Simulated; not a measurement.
The elements of this relaxed trial crystal are hidden behind letters.

```
lattice vectors (Å)
   4.0391    0.0000    0.0000
  -2.0196    3.4980    0.0000
   0.0000    0.0000    4.9440
fractional positions
X 0.0000 0.0000 0.0000
X 0.6667 0.3333 0.3344
X 0.3333 0.6667 0.6656
Z 0.0000 0.0000 0.5000
Q 0.3333 0.6667 0.1654
Q 0.6667 0.3333 0.8346
```

The calculation used DFT PBE, scalar-relativistic, plane waves, PAW. Settings of the last relaxation (6-atom cell): 420 eV, 12×12×8 k points, Gaussian smearing of 0.10 eV, no spin polarisation.

| Quantity | Value |
| --- | --- |
| Space group | P-3m1 (No. 164) |
| Conventional cell | a = 4.039 Å, c = 4.944 Å |
| Volume per atom | 11.64 Å³ |
| Density | 6.05 g/cm³ |
| Energy over the elements | −0.52 eV/atom |
| Gap on the 12×12×8 mesh of the 6-atom cell | 0 eV (a metal) |

Energies are uncorrected and count from the elements' standard states at the same level.

Question: X is a p-block element of period 3, Z is a d-block element of period 4 and Q is a d-block element of period 4. Which elements are they?

Answer: X = Al, Z = Fe, Q = Co, so the formula is Al3FeCo2. Density times volume gives a mean mass of 6.05 × 11.64/1.6605 = 42.4 u per atom, and this set has 42.4 u. Around Al on a site of symmetry -3m lie 6 Co at 2.47 Å, 2 Fe at 2.47 Å and 6 Al at 2.86 Å; Fe has 8 Al at 2.47 Å and 6 Co at 2.86 Å; Co is surrounded by 8 Al at 2.47–2.48 Å, 3 Co at 2.85 Å and 3 Fe at 2.86 Å; 1 more site not described. Other sets within the hints have nearly the same mass, so mass alone doesn't settle it; this one was computed.

Trial moments died out on the coarse mesh, so the last step has no spin; another magnetic start might hold. A later test with randomly moved atoms came back to the same energy, though modes that don't fit the test's cell weren't probed.

Wall-clock times with 6 atoms in the input, where recorded: PBE single point (2 runs), 1.2 to 5.7 s each; PBE cell relaxation, 11 s. They ran on 4 threads of Arm Neoverse V1. Launch command: `dft run input.yaml --threads 4 --pin off --max-ram 8192MiB --backend cpu --events-out ev --progress --plain --runs-dir out`. This isn't a like-for-like benchmark. The hosts were shared with other jobs. The program was a development build.
